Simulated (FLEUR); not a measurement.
# NiHO2 monolayer: parallel and opposed starts, part 3 of 4

Aim: find out whether NiHO2 monolayer carries moments, and which collinear order costs least.

FLEUR MaX-R8.1; PBE with U = 6 eV on Ni d; all-electron FLAPW film, Dirac cores, scalar-relativistic bands.

So far, largest spin moment in the muffin-tin sphere (μB): step 2 (run 1 (ferro +)) 1.34; step 3 (run 2 (antiferro q=(1/2,0,0) +-)) 1.28.

## (4) Order 3, typed as antiferro q=(0,1/2,0) +-

Reversing part of the moments tests the sign of the couplings between them.

The cell is doubled to 8 atoms to hold this order. The mesh is halved along the doubled vector, so that both cells sample the same points. The k list default-1 (kpts.xml, not shown) is a Γ-centred 8×4×1 mesh.

inp.xml

```
<?xml version="1.0" encoding="UTF-8" standalone="no"?>
<fleurInput fleurInputVersion="0.39">
   <comment>
      NiHO2
   </comment>
   <calculationSetup>
      <cutoffs Kmax="4.4" Gmax="13.2" GmaxXC="13.2" numbands="0"/>
      <scfLoop itmax="130" minDistance="0.0001" maxIterBroyd="15" imix="Anderson" alpha="0.03" precondParam="0.0" spinf="2.0" sdNocoIR="T"/>
      <coreElectrons ctail="T" frcor="F" kcrel="0" coretail_lmax="0"/>
      <xcFunctional name="pbe" relativisticCorrections="F"/>
      <magnetism jspins="2"/>
      <soc l_soc="F" theta="0.0" phi="0.0" spav="F"/>
      <expertModes spex="0" secvar="F"/>
      <geometryOptimization l_f="F" forcealpha="1.0" forcemix="BFGS" epsdisp="0.00001" epsforce="0.00001"/>
      <ldaU l_linMix="F" mixParam="0.05" spinf="1.0"/>
   </calculationSetup>
   <cell>
      <bzIntegration valenceElectrons="62.0" mode="hist" fermiSmearingEnergy="0.00293995">
         <kPointListSelection listName="default-1"/>
         <xi:include xmlns:xi="http://www.w3.org/2001/XInclude" href="kpts.xml"> </xi:include>
      </bzIntegration>
      <xi:include xmlns:xi="http://www.w3.org/2001/XInclude" href="sym.xml"> </xi:include>
      <filmLattice scale="1.0" dVac="8.77" dTilda="11.27">
         <bravaisMatrixFilm>
            <row-1>    5.7301277104967232     0.0000000000000000</row-1>
            <row-2>   -5.0709175389173842     9.5138753071779387</row-2>
         </bravaisMatrixFilm>
         <vacuumEnergyParameters vacuum="1" spinUp="-.25" spinDown="-.25"/>
         <vacuumEnergyParameters vacuum="2" spinUp="-.25" spinDown="-.25"/>
      </filmLattice>
   </cell>
   <atomSpecies>
      <species name="Nickel (Ni2.001" element="Ni" atomicNumber="28">
         <mtSphere radius="2.32" gridPoints="767" logIncrement="0.016"/>
         <atomicCutoffs lmax="8" lnonsphr="6"/>
         <electronConfig flipSpins="F">
            <coreConfig>(1s1/2) (2s1/2) (2p1/2) (2p3/2)</coreConfig>
            <valenceConfig>(3s1/2) (3p1/2) (3p3/2) (4s1/2) (3d3/2) (3d5/2)</valenceConfig>
            <stateOccupation state="(3d3/2)" spinUp="2.0" spinDown="1.2"/>
            <stateOccupation state="(3d5/2)" spinUp="3.0" spinDown="1.8"/>
         </electronConfig>
         <energyParameters s="4" p="4" d="3" f="4"/>
         <ldaU l="2" U="6.0" J="0.0" l_amf="F"/>
         <lo type="SCLO" l="0" n="3" eDeriv="0"/>
         <lo type="SCLO" l="1" n="3" eDeriv="0"/>
      </species>
      <species name="Nickel (Ni-2.001" element="Ni" atomicNumber="28">
         <mtSphere radius="2.32" gridPoints="767" logIncrement="0.016"/>
         <atomicCutoffs lmax="8" lnonsphr="6"/>
         <electronConfig flipSpins="F">
            <coreConfig>(1s1/2) (2s1/2) (2p1/2) (2p3/2)</coreConfig>
            <valenceConfig>(3s1/2) (3p1/2) (3p3/2) (4s1/2) (3d3/2) (3d5/2)</valenceConfig>
            <stateOccupation state="(3d3/2)" spinUp="1.2" spinDown="2.0"/>
            <stateOccupation state="(3d5/2)" spinUp="1.8" spinDown="3.0"/>
         </electronConfig>
         <energyParameters s="4" p="4" d="3" f="4"/>
         <ldaU l="2" U="6.0" J="0.0" l_amf="F"/>
         <lo type="SCLO" l="0" n="3" eDeriv="0"/>
         <lo type="SCLO" l="1" n="3" eDeriv="0"/>
      </species>
      <species name="Oxygen (O)" element="O" atomicNumber="8">
         <mtSphere radius="1.1" gridPoints="365" logIncrement="0.028"/>
         <atomicCutoffs lmax="6" lnonsphr="4"/>
         <electronConfig flipSpins="F">
            <coreConfig>(1s1/2)</coreConfig>
            <valenceConfig>(2s1/2) (2p1/2) (2p3/2)</valenceConfig>
            <stateOccupation state="(2p1/2)" spinUp="0.666667" spinDown="0.666667"/>
            <stateOccupation state="(2p3/2)" spinUp="1.333333" spinDown="1.333333"/>
         </electronConfig>
         <energyParameters s="2" p="2" d="3" f="4"/>
      </species>
      <species name="Hydrogen (H)" element="H" atomicNumber="1">
         <mtSphere radius="0.85" gridPoints="283" logIncrement="0.028"/>
         <atomicCutoffs lmax="6" lnonsphr="4"/>
         <electronConfig flipSpins="F">
            <coreConfig></coreConfig>
            <valenceConfig>(1s1/2)</valenceConfig>
            <stateOccupation state="(1s1/2)" spinUp="0.500000" spinDown="0.500000"/>
         </electronConfig>
         <energyParameters s="1" p="2" d="3" f="4"/>
      </species>
   </atomSpecies>
   <atomGroups>
      <atomGroup species="Nickel (Ni2.001">
         <filmPos label="                   1">.4188150000 .1047040000 -1.0345031037</filmPos>
         <force calculate="T" relaxXYZ="TTT"/>
      </atomGroup>
      <atomGroup species="Nickel (Ni-2.001">
         <filmPos label="                   2">.4188150000 -.3952960000 -1.0345031037</filmPos>
         <force calculate="T" relaxXYZ="TTT"/>
      </atomGroup>
      <atomGroup species="Oxygen (O)">
         <filmPos label="                   3">-.2825450000 .4293640000 .8635015520</filmPos>
         <force calculate="T" relaxXYZ="TTT"/>
      </atomGroup>
      <atomGroup species="Oxygen (O)">
         <filmPos label="                   4">-.2825450000 -.0706360000 .8635015520</filmPos>
         <force calculate="T" relaxXYZ="TTT"/>
      </atomGroup>
      <atomGroup species="Oxygen (O)">
         <filmPos label="                   5">.1197190000 .2799300000 -2.8828753521</filmPos>
         <force calculate="T" relaxXYZ="TTT"/>
      </atomGroup>
      <atomGroup species="Oxygen (O)">
         <filmPos label="                   6">.1197190000 -.2200700000 -2.8828753521</filmPos>
         <force calculate="T" relaxXYZ="TTT"/>
      </atomGroup>
      <atomGroup species="Hydrogen (H)">
         <filmPos label="                   7">-.3605970000 .4098505000 2.8828753521</filmPos>
         <force calculate="T" relaxXYZ="TTT"/>
      </atomGroup>
      <atomGroup species="Hydrogen (H)">
         <filmPos label="                   8">-.3605970000 -.0901495000 2.8828753521</filmPos>
         <force calculate="T" relaxXYZ="TTT"/>
      </atomGroup>
   </atomGroups>
   <output dos="F" band="F" slice="F">
      <bandDOS minEnergy="-.5*Htr" maxEnergy="0.5*Htr" sigma="0.015" storeEVData="T"/>
      <plotting iplot="0" polar="F">
         <plot TwoD="T" vec1="  1.0  0.0  0.0" vec2="  0.0  1.0  0.0" vec3="  0.0  0.0  1.0" zero="  0.0  0.0 -0.5" file="plot"/>
      </plotting>
      <moessbauerParams electricFieldGradient="F" isomerShift="F" coreHyperfine="F" valenceHyperfine="F"/>
   </output>
</fleurInput>
```

crystal.txt

```
NiHO2
&input film=T cartesian=F /
3.03225300000  0.00000000000  0.00000000000
-2.68341400000  5.03452600000  0.00000000000
0.00000000000  0.00000000000  1.00000000000
1.8897261246
1.0 1.0 1.0

8
28 0.41881500000  0.10470400000  -1.03450310370 : 2.001
28 0.41881500000  0.60470400000  -1.03450310370 : -2.001
8 0.71745500000  0.42936400000  0.86350155198
8 0.71745500000  0.92936400000  0.86350155198
8 0.11971900000  0.27993000000  -2.88287535208
8 0.11971900000  0.77993000000  -2.88287535208
1 0.63940300000  0.40985050000  2.88287535208
1 0.63940300000  0.90985050000  2.88287535208

&kpt div1=8 div2=4 div3=1 gamma=T /
```

Started as:

```sh
> OMP_NUM_THREADS=1 inpgen -f crystal.txt > inpgen.log  # inp.xml is then edited as shown
> OMP_NUM_THREADS=1 mpirun -n 4 fleur_MPI > fleur.log
```

What it wrote:

```text
[banner, memory and clock lines left out]
Welcome to FLEUR        (www.flapw.de)
      MaX-Release 8.1          (www.max-centre.eu)

 ========== k-point set info ==========
 Selected k-point list: default-1
 k-point list type: mesh
 0 x 0 x 0
 Number of k points: 20

 [... set-up left out ...]
 no density matrix found ... skipping LDA+U
Nuclear radius smaller than smallest radial mesh point for atom type 7 -- skipping its core isomer shift
Nuclear radius smaller than smallest radial mesh point for atom type 8 -- skipping its core isomer shift
 Reset of history
[...]
[... left out ...]
            <freeEnergy value="-3343.1887957189"/>
            <extrapolationTo0K value="-3343.1881857608"/>
         </totalEnergy>
         [... left out ...]
         <ldaUDensityMatrixConvergence>
            <distance spin="1" distance="0.000009"/>
            <distance spin="2" distance="0.000009"/>
         </ldaUDensityMatrixConvergence>
         <densityConvergence units="me/bohr^3">
            <chargeDensity spin="1" distance="0.0000487963"/>
            <chargeDensity spin="2" distance="0.0000503765"/>
            <overallChargeDensity distance="0.0000704318"/>
            <spinDensity distance="0.0000698363"/>
         </densityConvergence>
      </iteration>
```

Run time: 9.4 min. Hardware: 4 MPI ranks of Intel Xeon Platinum 8488C (Sapphire Rapids), shared host; peak memory 1.8 GiB; 38 min of CPU time.

Spin moment in the muffin-tin sphere by atom:

```csv
atom,spin moment in the muffin-tin sphere (μB)
Ni1,1.28
Ni2,-1.28
O3,-0.01
O4,0.01
O5,0.04
O6,-0.04
H7,0.00
H8,0.00
```

Numbers from this step:

```
free energy                                                       : -90972.8016 eV
program's band gap on this mesh (in a metal only a level spacing) : 0.1124 eV
magnetization                                                     : 0 μB
final state                                                       : antiferromagnetic
```

It lies 46.9 meV a seeded atom over the first start, and its largest moment is 1.28 μB against 1.34 μB.

## (5) Run 4 (no spin polarisation)

A spinless run shows what the cell costs with no moments; under a U that can hold a penalty on part-filled orbitals beside the lost exchange.

The k list default-1 (kpts.xml, not shown) is a Γ-centred 8×8×1 mesh.

inp.xml

```
<?xml version="1.0" encoding="UTF-8" standalone="no"?>
<fleurInput fleurInputVersion="0.39">
   <comment>
      NiHO2
   </comment>
   <calculationSetup>
      <cutoffs Kmax="4.4" Gmax="13.2" GmaxXC="13.2" numbands="0"/>
      <scfLoop itmax="130" minDistance="0.0001" maxIterBroyd="15" imix="Anderson" alpha="0.03" precondParam="0.0" spinf="2.0" sdNocoIR="T"/>
      <coreElectrons ctail="T" frcor="F" kcrel="0" coretail_lmax="0"/>
      <xcFunctional name="pbe" relativisticCorrections="F"/>
      <magnetism jspins="1"/>
      <soc l_soc="F" theta="0.0" phi="0.0" spav="F"/>
      <expertModes spex="0" secvar="F"/>
      <geometryOptimization l_f="F" forcealpha="1.0" forcemix="BFGS" epsdisp="0.00001" epsforce="0.00001"/>
      <ldaU l_linMix="F" mixParam="0.05" spinf="1.0"/>
   </calculationSetup>
   <cell>
      <bzIntegration valenceElectrons="31.0" mode="hist" fermiSmearingEnergy="0.00293995">
         <kPointListSelection listName="default-1"/>
         <xi:include xmlns:xi="http://www.w3.org/2001/XInclude" href="kpts.xml"> </xi:include>
      </bzIntegration>
      <xi:include xmlns:xi="http://www.w3.org/2001/XInclude" href="sym.xml"> </xi:include>
      <filmLattice scale="1.0" dVac="8.77" dTilda="11.27">
         <bravaisMatrixFilm>
            <row-1>    5.7301277935879806    -0.0000000650443732</row-1>
            <row-2>   -2.5354588448776618     4.7569376133944949</row-2>
         </bravaisMatrixFilm>
         <vacuumEnergyParameters vacuum="1" spinUp="-.25" spinDown="-.25"/>
         <vacuumEnergyParameters vacuum="2" spinUp="-.25" spinDown="-.25"/>
      </filmLattice>
   </cell>
   <atomSpecies>
      <species name="Nickel (Ni)" element="Ni" atomicNumber="28">
         <mtSphere radius="2.32" gridPoints="767" logIncrement="0.016"/>
         <atomicCutoffs lmax="8" lnonsphr="6"/>
         <electronConfig flipSpins="F">
            <coreConfig>(1s1/2) (2s1/2) (2p1/2) (2p3/2)</coreConfig>
            <valenceConfig>(3s1/2) (3p1/2) (3p3/2) (4s1/2) (3d3/2) (3d5/2)</valenceConfig>
            <stateOccupation state="(3d3/2)" spinUp="1.600000" spinDown="1.600000"/>
            <stateOccupation state="(3d5/2)" spinUp="2.400000" spinDown="2.400000"/>
         </electronConfig>
         <energyParameters s="4" p="4" d="3" f="4"/>
         <ldaU l="2" U="6.0" J="0.0" l_amf="F"/>
         <lo type="SCLO" l="0" n="3" eDeriv="0"/>
         <lo type="SCLO" l="1" n="3" eDeriv="0"/>
      </species>
      <species name="Oxygen (O)" element="O" atomicNumber="8">
         <mtSphere radius="1.1" gridPoints="365" logIncrement="0.028"/>
         <atomicCutoffs lmax="6" lnonsphr="4"/>
         <electronConfig flipSpins="F">
            <coreConfig>(1s1/2)</coreConfig>
            <valenceConfig>(2s1/2) (2p1/2) (2p3/2)</valenceConfig>
            <stateOccupation state="(2p1/2)" spinUp="0.666667" spinDown="0.666667"/>
            <stateOccupation state="(2p3/2)" spinUp="1.333333" spinDown="1.333333"/>
         </electronConfig>
         <energyParameters s="2" p="2" d="3" f="4"/>
      </species>
      <species name="Hydrogen (H)" element="H" atomicNumber="1">
         <mtSphere radius="0.85" gridPoints="283" logIncrement="0.028"/>
         <atomicCutoffs lmax="6" lnonsphr="4"/>
         <electronConfig flipSpins="F">
            <coreConfig></coreConfig>
            <valenceConfig>(1s1/2)</valenceConfig>
            <stateOccupation state="(1s1/2)" spinUp="0.500000" spinDown="0.500000"/>
         </electronConfig>
         <energyParameters s="1" p="2" d="3" f="4"/>
      </species>
   </atomSpecies>
   <atomGroups>
      <atomGroup species="Nickel (Ni)">
         <filmPos label="                   1">.4188150000 .2094075000 -1.0345031037</filmPos>
         <force calculate="T" relaxXYZ="TTT"/>
      </atomGroup>
      <atomGroup species="Oxygen (O)">
         <filmPos label="                   2">-.2825450000 -.1412725000 .8635015520</filmPos>
         <force calculate="T" relaxXYZ="TTT"/>
      </atomGroup>
      <atomGroup species="Oxygen (O)">
         <filmPos label="                   3">.1197190000 -.4401405000 -2.8828753521</filmPos>
         <force calculate="T" relaxXYZ="TTT"/>
      </atomGroup>
      <atomGroup species="Hydrogen (H)">
         <filmPos label="                   4">-.3605970000 -.1802985000 2.8828753521</filmPos>
         <force calculate="T" relaxXYZ="TTT"/>
      </atomGroup>
   </atomGroups>
   <output dos="F" band="F" slice="F">
      <bandDOS minEnergy="-.5*Htr" maxEnergy="0.5*Htr" sigma="0.015" storeEVData="T"/>
      <plotting iplot="0" polar="F">
         <plot TwoD="T" vec1="  1.0  0.0  0.0" vec2="  0.0  1.0  0.0" vec3="  0.0  0.0  1.0" zero="  0.0  0.0 -0.5" file="plot"/>
      </plotting>
      <moessbauerParams electricFieldGradient="F" isomerShift="F" coreHyperfine="F" valenceHyperfine="F"/>
   </output>
</fleurInput>
```

crystal.txt

```
NiHO2
&input film=T cartesian=F /
3.03225304397  -0.00000003442  0.00000000000
-1.34170703991  2.51726297873  0.00000000000
0.00000000000  0.00000000000  1.00000000000
1.8897261246
1.0 1.0 1.0

4
28 0.41881500000  0.20940750000  -1.03450310370
8 0.71745500000  0.85872750000  0.86350155198
8 0.11971900000  0.55985950000  -2.88287535208
1 0.63940300000  0.81970150000  2.88287535208

&kpt div1=8 div2=8 div3=1 gamma=T /
```

What it wrote:

```text
[banner, memory and clock lines left out]
Welcome to FLEUR        (www.flapw.de)
      MaX-Release 8.1          (www.max-centre.eu)

 ========== k-point set info ==========
 Selected k-point list: default-1
 k-point list type: mesh
 0 x 0 x 0
 Number of k points: 24

 [... set-up left out ...]
 no density matrix found ... skipping LDA+U
Nuclear radius smaller than smallest radial mesh point for atom type 4 -- skipping its core isomer shift
 Reset of history
 Iteration:     1   Distance:      36.68855465 me/bohr^3
[...]
<sumOfEigenvalues value="     -963.9324931260">
               <coreElectrons value="-934.6282461143"/>
               <valenceElectrons value="-29.3042470117"/>
            </sumOfEigenvalues>
         [... left out ...]
            <freeEnergy value="-1671.5663153853"/>
            <extrapolationTo0K value="-1671.5652621319"/>
         </totalEnergy>
         [... left out ...]
         <ldaUDensityMatrixConvergence>
            <distance spin="1" distance="0.000006"/>
         </ldaUDensityMatrixConvergence>
         <densityConvergence units="me/bohr^3">
            <chargeDensity spin="1" distance="0.0000983599"/>
         </densityConvergence>
      </iteration>
```

Elapsed: 61 s, on 4 MPI ranks; peak memory 0.42 GiB; 4 min of CPU time.

Numbers from this step:

```yaml
free_energy: -45485.6366 eV
program_s_band_gap_on_this_mesh_in_a_metal_only_a_level_spacing: 0.06574 eV
final_state: non-magnetic (no spin polarisation)
```

It lies 811 meV a seeded atom over the first start.

(Part 3 of 4 ends here.)

[Logs and program files are shortened in this print: banners, set-up blocks, solver, clock and traceback lines can be left out without a mark of their own.]

[Logs are printed without paths, hosts, clocks, repeated set-up lines and the standing remarks that a program may print on its own settings, such as how far it seeks lower states.]

[Hosts, paths, dates, database ids (printed as entryN), source tags and the programs' standing remarks are cut or masked in the printed files.]

[Where a cell is said to come from a database of computed structures, the database is the Materials Project.]
